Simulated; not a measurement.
Method: DFT PBE, scalar-relativistic, plane waves, PAW. All cells share a 420 eV cutoff and Γ-centred k meshes spaced at most about 0.3 Å⁻¹ (about 0.25 or finer for metals, 2π included). No spin polarisation.

All energies are static (0 K, no zero-point motion).

Question: Order these relaxed structures of SnC4 by energy, lowest first, with the energy over the lowest of them.
1. Space group P-3m1 (No. 164), trigonal, a = 4.283 Å, c = 15.893 Å. Around Sn on a site of symmetry -3m lie 6 Sn at 2.94 Å; Sn on a site of symmetry 3m is surrounded by 3 Sn at 2.94 Å; C has 3 C at 1.43 Å.
2. Space group P-3m1 (No. 164), trigonal, a = 4.917 Å, c = 9.107 Å. Sn is surrounded by 3 Sn at 2.93 Å; around C on a site of symmetry 3m lie 3 C at 1.42 Å; C on a site of symmetry m has 3 C at 1.42 Å.

Answer: 1 (0 meV/atom), 2 (20 meV/atom). Counting C atoms around Sn (those within 1.25 times the shortest such distance or 1.15 times the sum of covalent radii, 1.27 where that leaves under three; a plus sign parts nearer from farther groups; the shortest distance is added where it exceeds 1.18 times the sum of covalent radii; a slash parts the counts of unlike sites): cell 1 has Sn 6+6 from 4.4 Å/48 from 5.9 Å; cell 2 has Sn 4+13 from 4.2 Å. Cell 1 and cell 2 both hold C–C nets. Both come from invented guesses. Even the lowest of the cells shown lies +0.08 eV/atom against the elements.

For metals, differences of a few meV/atom aren't resolved. Weakly bound directions are ill-defined at this level, which has no dispersion term (P-3m1 at 16.8 Å³/atom, P-3m1 at 19.1 Å³/atom), and this can change margins and order among such cells. Cells relaxed within their symmetry can be saddle points. Some types were kept out of the candidates beforehand, so the set may lack a known form.
